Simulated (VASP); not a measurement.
# CdO (zincblende), PBE relaxation of cell and atoms: the unnamed code's output and VASP's

Start cell

```xyz
2
Lattice="0.0000 2.2430 2.2430 2.2430 0.0000 2.2430 2.2430 2.2430 0.0000" Properties=species:S:1:pos:R:3 pbc="T T T"
Cd    0.0000    0.0000    0.0000
O     1.1215    1.1215    1.1215
```

The unnamed code printed

```
basis re-selected at this cell: Δ(F+E_penalty+E_count) = -6.675e-3 eV, ΔP = +0.040 GPa vs the last step (what re-selecting the basis moved, of the pressure what is left beyond the Pulay correction that the steps carried, after the strain that the cell walked since its last selection, with what the two solves' SCF thresholds leave and, on support functions, any second-order correction that the steps lacked; it is no measure of the basis error at this ecutwfc). The dense FFT grid was sized anew with the basis: this SCF ran on 25×25×25 points, the steps before it on 24×24×24, so part of this shift can come from that change (see relax.cell in the input reference). This SCF's stress stands 3.16e-2 GPa from its target on what of the cell is left free (relax.cell.stress_tol is 5.00e-2 GPa) and its largest allowed force component is 1.62e-17 eV/Å (relax.f_tol is 5.00e-3 eV/Å): within both
SCF converged after 7 iterations
Free energy (F): -8821.412758 eV
Harris-Foulkes:  -8821.412758 eV  (|F-HF|=1.09e-11)
Internal energy: -8821.412569 eV  (E = F + TS)
E sigma→0 (E₀):  -8821.412663 eV
Entropy (-TS):   -0.000190 eV (-0.095 meV/atom)
Fermi energy:    8.316398 eV
--- Per-component energies (eV) ---
  E_band       = -458.194660
  E_kinetic    = 678.127850
  E_local      = -3707.569962  (includes V_loc(G=0)·N_el)
  E_nonlocal   = 83.298836
  E_hartree    = 1689.998187
  E_xc         = -249.465407
  E_vxc        = -314.342592  (∫ρ·V_xc dr)
  E_paw        = -4242.441890  (= ΣΔE_a)
  E_vpaw       = -577.707497  (= ΣTr[D̂ρ^β])
  E_aug_tail   = 0.002385  (compensation charges beyond the density's cutoff)
  E_ewald      = -3073.362567
  E_smearing   = -0.000190  (= −TS)
  E_closure    = -0.000000  (closes the sum)
  Σ components = -8821.412758   (vs F -8821.412758, Δ=0.00e0)
--- Forces (eV/Å), atoms counted from 1 ---
  atom   1  Cd    -0.00000000    -0.00000000    -0.00000000
  atom   2  O     -0.00000000    -0.00000000    -0.00000000
  max |Σ_I F_I| component: 1.30e-16 eV/Å
--- Stress (GPa, compression-positive) ---
        0.031614       0.000000      -0.000000
       -0.000000       0.031614       0.000000
       -0.000000       0.000000       0.031614
  P = ⅓ Tr σ = 0.0316 GPa (0.316 kbar)
--- Relaxed structure (9 steps of the walk, 9 accepted, 2 SCFs on fresh bases) ---
  F+E_penalty+E_count = -8821.41275837 eV   max|allowed force component| = 1.619e-17 eV/Å   (the final SCF, on the basis selected at the relaxed cell)
  cell:  # Å, volume = 33.8273 Å³
    - [1.3546214617937693e-33, 2.5669206897736205, 2.5669206897736205]
    - [2.5669206897736205, 6.710150805845184e-33, 2.5669206897736205]
    - [2.5669206897736205, 2.5669206897736205, 3.726969523790363e-33]
  atoms:
    - { symbol: Cd, position: [-1.5231879831337614e-33, 1.0053219571593354e-33, 1.6850770171603093e-33] }
    - { symbol: O, position: [0.24999999999999994, 0.24999999999999994, 0.24999999999999994] }
```

Each program uses its own PAW datasets. VASP's cell holds 18 valence electrons and the unnamed code's 26.

What does VASP give for the same cell and level of theory?

relaxed cell vector lengths 3.642, 3.642, 3.642 Å; relaxed cell volume 34.17 Å³.

From OUTCAR

```
k-points           NKPTS =     29   k-points in BZ     NKDIM =     29   number of bands    NBANDS=     16

   NELECT =      18.0000    total number of electrons

   dimension x,y,z NGX =    30 NGY =   30 NGZ =   30
   dimension x,y,z NGXF=    60 NGYF=   60 NGZF=   60

  energy-cutoff  :      600.00
  volume of cell :       34.17
      direct lattice vectors                 reciprocal lattice vectors
    -0.000000000  2.575443674  2.575443674    -0.194141307  0.194141307  0.194141307
     2.575443674  0.000000000  2.575443674     0.194141307 -0.194141307  0.194141307
     2.575443674  2.575443674 -0.000000000     0.194141307  0.194141307 -0.194141307

 k-points in reciprocal lattice and weights: KPOINTS created by Atomic Simulation Env
   0.00000000  0.00000000  0.00000000       0.002
   0.12500000  0.00000000  0.00000000       0.016
   0.25000000  0.00000000  0.00000000       0.016
   0.37500000  0.00000000  0.00000000       0.016
   0.50000000  0.00000000  0.00000000       0.008
   0.12500000  0.12500000  0.00000000       0.012
   0.25000000  0.12500000  0.00000000       0.047
   0.37500000  0.12500000  0.00000000       0.047
   ...

 E-fermi :   0.0785

 k-point     1 :       0.0000    0.0000    0.0000
  band No.  band energies     occupation
      1     -16.5558      2.00000
      2      -6.8483      2.00000
      3      -6.8483      2.00000
      4      -6.8483      2.00000
      5      -6.0568      2.00000
      6      -6.0568      2.00000
      7      -0.2175      2.00000
      8       0.0616      1.39862
      9       0.0616      1.39860
     10       0.0616      1.39860
     11      12.0915      0.00000
     12      12.0915      0.00000
     13      12.0915      0.00000
     14      17.1491      0.00000
     15      17.5431      0.00000
     16      17.5431      0.00000

 k-point     2 :       0.1250    0.0000    0.0000
  band No.  band energies     occupation
      1     -16.5190      2.00000
      2      -6.8059      2.00000
      3      -6.8059      2.00000
      4      -6.7977      2.00000
      5      -6.0611      2.00000
      6      -6.0611      2.00000
      7      -1.0549      2.00000
      8      -0.0243      1.98833
      9      -0.0243      1.98833
     10       0.9540      0.00000
     11      10.8183      0.00000
     12      12.1551      0.00000
     13      12.1551      0.00000
     14      16.2009      0.00000
     15      17.0505      0.00000
     16      17.0505      0.00000

 k-point     3 :       0.2500    0.0000    0.0000
  band No.  band energies     occupation
      1     -16.4313      2.00000
      2      -6.7187      2.00000
      3      -6.7187      2.00000
      4      -6.5890      2.00000
      5      -6.0486      2.00000
      6      -6.0486      2.00000
      7      -2.1235      2.00000
      8      -0.2364      2.00000
      9      -0.2364      2.00000
     10       2.1578      0.00000
     11       8.8086      0.00000
     12      12.1547      0.00000
     13      12.1547      0.00000
     14      15.2363      0.00000
     15      16.8229      0.00000
     16      16.8229      0.00000

 k-point     4 :       0.3750    0.0000    0.0000
  band No.  band energies     occupation
      1     -16.3457      2.00000
      2      -6.6630      2.00000
      3      -6.6630      2.00000
      4      -6.1699      2.00000
      5      -5.9921      2.00000
      6      -5.9920      2.00000
      7      -3.2161      2.00000
      8      -0.4574      2.00000
      9      -0.4574      2.00000
     10       3.4396      0.00000
     11       7.1543      0.00000
     12      11.9666      0.00000
     13      11.9666      0.00000
     14      14.7340      0.00000
     15      17.3586      0.00000
     16      17.3586      0.00000

 k-point     5 :       0.5000    0.0000    0.0000
  band No.  band energies     occupation
      1     -16.3109      2.00000
      2      -6.6507      2.00000
      3      -6.6507      2.00000
      4      -5.9536      2.00000
      5      -5.9536      2.00000
      6      -5.8441      2.00000
      7      -3.8005      2.00000
      8      -0.5523      2.00000
      9      -0.5523      2.00000
     10       4.2078      0.00000
     11       6.3133      0.00000
     12      11.8534      0.00000
     13      11.8534      0.00000
     14      14.5877      0.00000
     15      17.8012      0.00000
     16      17.8012      0.00000

 k-point     6 :       0.1250    0.1250    0.0000
  band No.  band energies     occupation
      1     -16.5069      2.00000
      2      -6.8312      2.00000
      3      -6.7652      2.00000
      4      -6.7652      2.00000
      5      -6.0954      2.00000
      6      -6.0345      2.00000
      7      -1.0719      2.00000
      8      -0.1564      1.99998
      9      -0.1564      1.99998
     10       1.1926      0.00000
     11      11.0272      0.00000
     12      11.8736      0.00000
     13      11.8736      0.00000
     14      14.6181      0.00000
     15      18.6197      0.00000
     16      18.6197      0.00000

 ...

  Total        0.0005566      0.0005566      0.0005566      0.0000000     -0.0000000      0.0000000
  in kB        0.0261010      0.0261010      0.0261010      0.0000000     -0.0000000      0.0000000
  external PRESSURE =       0.0261010 kB  Pullay stress =       0.0000000 kB

 POSITION                                       TOTAL-FORCE (eV/Angst)
 -----------------------------------------------------------------------------------
      0.00000      0.00000      0.00000        -0.000000     -0.000000      0.000000
      1.28772      1.28772      1.28772         0.000000      0.000000     -0.000000
 -----------------------------------------------------------------------------------
    total drift:                               -0.000000     -0.000000     -0.000000

  FREE ENERGIE OF THE ION-ELECTRON SYSTEM (eV)
  ---------------------------------------------------
  free  energy   TOTEN  =        -7.6978021280 eV

  energy  without entropy=       -7.6976108383  energy(sigma->0) =       -7.69770648
```

Timing: the PBE relaxation behind this (2 atoms in its input) needed 49 s (wall time) on one MPI rank of Intel Xeon Platinum 8488C. Launch command: `mpirun -np 1 vasp_std`. The host was shared, so the time is rough.
